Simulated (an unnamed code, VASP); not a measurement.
**MgF2: VASP beside the unnamed code**

```
CELL_PARAMETERS angstrom
2.98525 0.00000 0.00000
-1.49262 2.58530 0.00000
0.00000 0.00000 5.83220
ATOMIC_POSITIONS crystal
Mg 0.00000 0.00000 0.00000
F 0.33333 0.66667 0.19512
F 0.33333 0.66667 0.80488
```

Change from the starting cell: species swapped into the MoSe2 type (P-6m2, No. 187).

Alike in both runs: functional PBE; k mesh 9 × 9 × 4; occupations gaussian, width 0.02 eV; no spin polarisation.

The unnamed code relaxed the structure, and its values are those at the end. VASP's run is a single point on that final structure, the one shown.

|  | VASP | unnamed code |
| --- | --- | --- |
| version | VASP 6.6.1 | unnamed code |
| potentials or method | VASP PAW PBE potentials, release 64 (Mg, F) | scalar-relativistic, plane waves, PAW |
| plane-wave cutoff (eV) | 520 | 420 |
| valence electrons in the cell | 16 | 24 |

The unnamed code gave:

```
gap on the k mesh at the Fermi level (eV) : 5.50
least direct gap on the mesh (eV)         : 5.72
pressure (GPa)                            : 0.0
rms of the force components (eV/Å)        : 0.000
```

What did VASP give for the same quantities?

gap on the k mesh at the Fermi level (eV): 5.45; least direct gap on the mesh (eV): 5.67; pressure (GPa): -0.5; rms of the force components (eV/Å): 0.016.

With one functional, cell and mesh, what is left measures potentials, basis and numerics. The two sets of potentials don't hold the same shells in valence.

Caveats: an odd mesh through Γ misses points on the zone boundary, where band edges often lie.

Time and hardware:

|  | VASP | unnamed code |
| --- | --- | --- |
| wall time | not given | 19 s |
| run on | 1 core | 1 thread |
| processor | Intel Xeon Platinum 8259CL (Skylake/Cascade Lake) | Intel Xeon 6975P-C (Granite Rapids) |
| launch command | `mpirun -np 1 vasp_std > vasp.out` | `dft run input.yaml --threads 1 --pin off --max-ram 2048MiB --backend cpu --events-out ev --progress --plain --runs-dir out` |

Each time is that of a single run on a host shared with other jobs, which can slow it. The unnamed code's time covers its whole relaxation, of 12 steps. The unnamed code was a development build. These times show the scale of the cost.
